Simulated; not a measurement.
**Pt, dhcp: geometry optimisation**

Level of theory: DFT, BLYP, plane waves (420 eV) with PAW, scalar-relativistic. The PAW files were generated under PBE, with cores re-solved for the functional.

k-point mesh 13×13×4, Fermi-Dirac smearing 0.1 eV, no spin polarisation. Cell and atoms relax.

Starting structure:

```cif
data_structure
_symmetry_space_group_name_H-M 'P 1'
_symmetry_Int_Tables_number 1
_cell_length_a 2.7740
_cell_length_b 2.7740
_cell_length_c 9.0600
_cell_angle_alpha 90.000
_cell_angle_beta 90.000
_cell_angle_gamma 120.000
_cell_volume 60.38
loop_
_atom_site_label
_atom_site_type_symbol
_atom_site_fract_x
_atom_site_fract_y
_atom_site_fract_z
_atom_site_occupancy
Pt1 Pt 0.00000 0.00000 0.00000 1
Pt2 Pt 0.00000 0.00000 0.50000 1
Pt3 Pt 0.33333 0.66667 0.25000 1
Pt4 Pt 0.66667 0.33333 0.75000 1
```

Problem. What cell does the relaxation end in?

Solution. P6_3/mmc with a = 2.842 Å, c = 9.560 Å (c/a = 3.364); 16.71 Å³ per atom against 15.09 at the start (10.7 %).

Problem. How much energy does the relaxation gain?

Solution. 121.0 meV per atom.

Time and hardware: the BLYP relaxation behind this (4 atoms in its input) took 27 s (wall time) on 2 threads of Arm Neoverse V2. The host was shared, so the time is rough. The program was a development build.
